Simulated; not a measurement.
input.yaml

```yaml
crystal:
  lattice:
    - [3.5414036408, 0.0, 0.0]
    - [-1.7707018204, 3.066945518, 0.0]
    - [0.0, 0.0, 11.8511779078]
  atoms:
    - { symbol: Pr, position: [0.0, 0.0, 1.0], spin: 2.276 }
    - { symbol: Pr, position: [0.0, 0.0, 0.5], spin: 2.276 }
    - { symbol: Pr, position: [0.3333333333, 0.6666666667, 0.75], spin: -2.297 }
    - { symbol: Pr, position: [0.6666666667, 0.3333333333, 0.25], spin: -2.297 }
hamiltonian:
  xc: pbe
  pseudopotentials:
    kind: paw
    paw:
      Pr: "pseudopotentials/Pr.paw"
basis:
  ecutwfc: 420
  fft_grid_basis: typed
kpoints:
  mp_grid: { grid: [14, 14, 4], shift: [0, 0, 0] }
magnetization:
  spin_polarized: true
scf:
  occupations: { method: fermi_dirac, width: 0.05 }
output:
  stress: true
```

Output

```
band count auto-derived: 59 (N_el = 52.0; filled up to band 26; 37 by the electrons, moments and atoms)
Engine: dft, x86_64-unknown-linux-gnu
Pseudopotentials: kind: paw
Pseudopotential: Pr, paw, valence charge 13, recommended cutoff 420 eV (normal) 
Functional definition: PBE
  parameter kappa = 0.804
  parameter beta = 0.06672455060314922
  exchange = pbe_x(kappa = kappa, mu = beta*pi^2/3)
  correlation = pbe_c(beta = beta)
Crystal: 4 atoms, lattice volume = 128.719 Å³
Basis set: ecut = 420 eV, 2493 PW (Γ)
Bands: 59, of which v1, the nominal top of the filled ones, is band 26 counted from 1 (25 counted from 0)
Symmetry: 24 space group operations
Space group: P63/mmc (ITA 194), of the structure as read, at distance tolerance 5.0e-5 Å
Magnetic group: BNS 194.263 (UNI 1493), of the structure as read, at distance tolerance 5.0e-5 Å
k-points: 72 of 784
Non-local potential: Pr, projectors of the file, l = 0: 3, l = 1: 2, l = 2: 2, l = 3: 3
PAW form: soft (Blöchl's): semilocal exchange-correlation on the pseudo side does not see the compensation charge
PAW one-centre angular grid: Pr, 590 points (default); XC on 64 Gauss nodes
Initial density: superposition of atomic densities (chi_scale 0.1, normalization cell)
Starting moments: Σ|m| = 9.146 μB on 4 of 4 sites
Initial wavefunctions: pseudopotential atomic-orbital guess
Functional: x = pbe(κ = 0.804, μ = 0.2195149727645171), c = pbe(β = 0.06672455060314922)
iter 1 solved again at ethr=1.41e-3 eV; its pass at ethr=3.10e-3 eV (dr2=7.33e-1 eV) is discarded
SCF iter   1: F=—  HF=-27735.972064 eV  |F-HF|=—  |Δ(HF+E_count)|=         —  Δρ=3.19e-2 (↑3.19e-2 ↓3.17e-2)  dr2=7.42e-1  dr2_m=1.03e0  M=-0.111 μB ∫|m|=8.441 μB  β_m=0.30  ethr=1.41e-3  ⟨swp⟩=1.8  Hψ=38219  notcnv=0
Mixer restart at iter 1: flushing history
spin=Collinear: Kerker preconditioning applied to the charge; magnetization (m = ρ↑ − ρ↓) channel mixes plain (no charge-response kernel on spin).
SCF iter   2: F=—  HF=-27736.428230 eV  |F-HF|=—  |Δ(HF+E_count)|=         —  Δρ=2.30e-2 (↑2.30e-2 ↓2.30e-2)  dr2=2.29e-1  dr2_m=5.75e-1  M=-0.116 μB ∫|m|=8.658 μB  β_m=0.30  ethr=1.41e-3  ⟨swp⟩=2.1  Hψ=17019  notcnv=0
Mixer restart at iter 2: flushing history
...
Free energy (F): -27737.766754 eV
Harris-Foulkes:  -27737.766754 eV  (|F-HF|=3.40e-8)
Internal energy: -27737.579019 eV  (E = F + TS)
E sigma→0 (E₀):  -27737.672886 eV
Entropy (-TS):   -0.187735 eV (-46.934 meV/atom)
Fermi energy:    12.970457 eV
--- Per-component energies (eV) ---
  E_band       = -41.261385
  E_kinetic    = 1367.473499
  E_local      = -2276.945817  (includes V_loc(G=0)·N_el)
  E_nonlocal   = 267.756805
  E_hartree    = 795.734417
  E_xc         = -889.561676
  E_vxc        = -975.603647  (∫ρ·V_xc dr)
  E_paw        = -22582.900020  (= ΣΔE_a)
  E_vpaw       = -15.410873  (= ΣTr[D̂ρ^β])
  E_aug_tail   = -0.000001  (compensation charges beyond the density's cutoff)
  E_ewald      = -4419.136226
  E_smearing   = -0.187735  (= −TS)
  E_closure    = 0.000000  (closes the sum)
  Σ components = -27737.766754   (vs F -27737.766754, Δ=0.00e0)
--- Stress (GPa, compression-positive) ---
        0.401941       0.033740      -0.000000
        0.033740       0.362981       0.000000
       -0.000000       0.000000       0.086199
  P = ⅓ Tr σ = 0.2837 GPa (2.837 kbar)
--- Band table (eV; the first three rows and the last of 342) ---
  k-point 0 ↑: bands = ["-22.9795", "-22.9709", "-21.9589", "-21.9471", "-5.4716", "-5.0569", "-4.3501", "-4.3417", "-4.3368", "-4.3285", "-4.2782", "-3.7633", "-3.4933", "-3.4898", "-3.4840", "-3.4792", "9.5100", "10.7264", "11.2096", "11.2393", "12.4785", "12.5374", "12.6353", "12.7100", "12.8587", "12.8640", "13.3667", "13.3708", "13.5995", "13.6010", "13.6063", "13.6438", "13.6553", "13.8250", "13.8281", "14.1354", "14.1932", "14.3178", "14.3281", "14.4454", "14.4775", "14.5000", "14.5740", "14.6100", "14.6196", "14.6275", "14.6531", "14.6737", "14.6827", "14.7649", "14.8143", "14.8338", "15.0042", "15.0564", "15.1665", "15.4476", "15.4507", "15.5192", "15.5684"]
  k-point 1 ↑: bands = ["-22.9783", "-22.9721", "-21.9571", "-21.9488", "-5.4272", "-5.1451", "-4.3488", "-4.3429", "-4.3357", "-4.3297", "-4.1755", "-3.8225", "-3.4921", "-3.4882", "-3.4855", "-3.4807", "9.6367", "10.4427", "11.2572", "11.2801", "12.4978", "12.5340", "12.6454", "12.7003", "12.8595", "12.8632", "13.3672", "13.3688", "13.5995", "13.6009", "13.6120", "13.6383", "13.8052", "13.8254", "13.8276", "14.1208", "14.2068", "14.3191", "14.3403", "14.4337", "14.4621", "14.4889", "14.5545", "14.5689", "14.5806", "14.5841", "14.6211", "14.7827", "14.7933", "14.8178", "14.8522", "14.8947", "15.0192", "15.0744", "15.2067", "15.3854", "15.3957", "15.4331", "15.4877"]
  k-point 2 ↑: bands = ["-22.9752", "-22.9752", "-21.9529", "-21.9529", "-5.3046", "-5.3046", "-4.3459", "-4.3459", "-4.3327", "-4.3327", "-3.9807", "-3.9807", "-3.4889", "-3.4889", "-3.4845", "-3.4845", "9.9842", "9.9842", "11.2915", "11.2915", "12.5223", "12.5223", "12.6739", "12.6739", "12.8613", "12.8613", "13.3680", "13.3680", "13.6000", "13.6000", "13.6253", "13.6253", "13.8264", "13.8264", "14.0360", "14.0360", "14.2641", "14.2641", "14.3786", "14.3786", "14.4194", "14.4194", "14.5464", "14.5464", "14.5906", "14.5906", "14.7504", "14.7504", "14.8673", "14.8673", "14.9509", "14.9509", "15.0765", "15.0765", "15.3149", "15.3149", "15.3638", "15.3638", "15.4296"]
  k-point 170 ↓: bands = ["-22.8144", "-22.8144", "-21.7957", "-21.7957", "-5.6666", "-5.6666", "-5.1221", "-5.1221", "-4.6488", "-4.6488", "-4.5477", "-4.5477", "-3.9481", "-3.9481", "-3.8015", "-3.8015", "11.2357", "11.2357", "11.4952", "11.4952", "11.9839", "11.9839", "12.6514", "12.6514", "12.9377", "12.9377", "12.9849", "12.9849", "13.3212", "13.3212", "13.4231", "13.4231", "13.6498", "13.6498", "13.6580", "13.6580", "13.9053", "13.9053", "14.2894", "14.2894", "14.3043", "14.3043", "14.4068", "14.4068", "14.4167", "14.4167", "14.8956", "14.8956", "15.0848", "15.0848", "15.0899", "15.0899", "15.3874", "15.3874", "15.7191", "15.7191", "16.5034", "16.5034", "18.5281"]
Error: SIGTERM received: cancelled ahead of the end of the searches for a lower state and the checks behind the self-consistent cycle: the result that stood is reported, with what was made of it, and may lie above the state on which the run would have ended. A resume of goes on from the state saved last, or from a result that was left at `state.next`, and makes the searches and checks that nothing else bars: give the resume the same folder of runs
Name the folder of runs with --runs-dir
```

The calculation hadn't finished when its time ran out.

Open f shells have many self-consistent states, so the state found may not be the lowest.

Run time: the PBE equation of state behind this (4 atoms in its input) was stopped at its time limit after 16 min of wall time on 4 threads (processor not recorded). The program was a development build.
